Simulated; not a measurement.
## From formation energies to a reaction energy: In4SbAs3

The calculation used DFT PBE, scalar-relativistic, plane waves, PAW. All cells share a 420 eV cutoff and Γ-centred k meshes spaced at most about 0.3 Å⁻¹ (about 0.25 or finer for metals, 2π included). No spin polarisation.

The zero of energy is the elements' standard structures at the same level; no fitted shifts are applied.

These are static total energies at zero pressure. The k mesh leaves some 4 meV/atom of noise in the energy of each metallic cell. These runs have no spin–orbit coupling, which can matter for Sb. The reference form of As is held partly by dispersion forces, which this level lacks.

A trial structure of In4SbAs3 (reached from: Sb and As ordered on zinc blende sites; relaxed: space group P-4m2 (No. 115), a = 4.456 Å, c = 12.590 Å) has a formation energy of -0.200 eV/atom. At its composition the lowest mixture among the elements and 4 reference phases computed alike (others may be missing) consists of these:

| phase | source | ΔE_f (eV/atom) |
| --- | --- | --- |
| InAs (F-43m) | Materials Project | -0.244 |
| InSb (F-43m) | Materials Project | -0.128 |

Problem. Write the balanced decomposition and find its energy per atom, per formula unit and per mole of formula units.

Solution. Balancing In, Sb and As gives In4SbAs3 → 3 InAs + InSb. The left side holds 8 atoms, and the products take 6/8 (InAs) and 2/8 (InSb) of them. The mixture therefore lies at 6/8 × (-0.244) + 2/8 × (-0.128) = -0.215 eV/atom. The reaction energy is -0.215 − (-0.200) = -0.015 eV/atom. Times 8 atoms that is -0.120 eV per In4SbAs3, and times 96.485 it is -12 kJ per mole of In4SbAs3. Decomposition is downhill, so the trial structure is unstable against this mixture. A margin this small is within the errors of the functional.
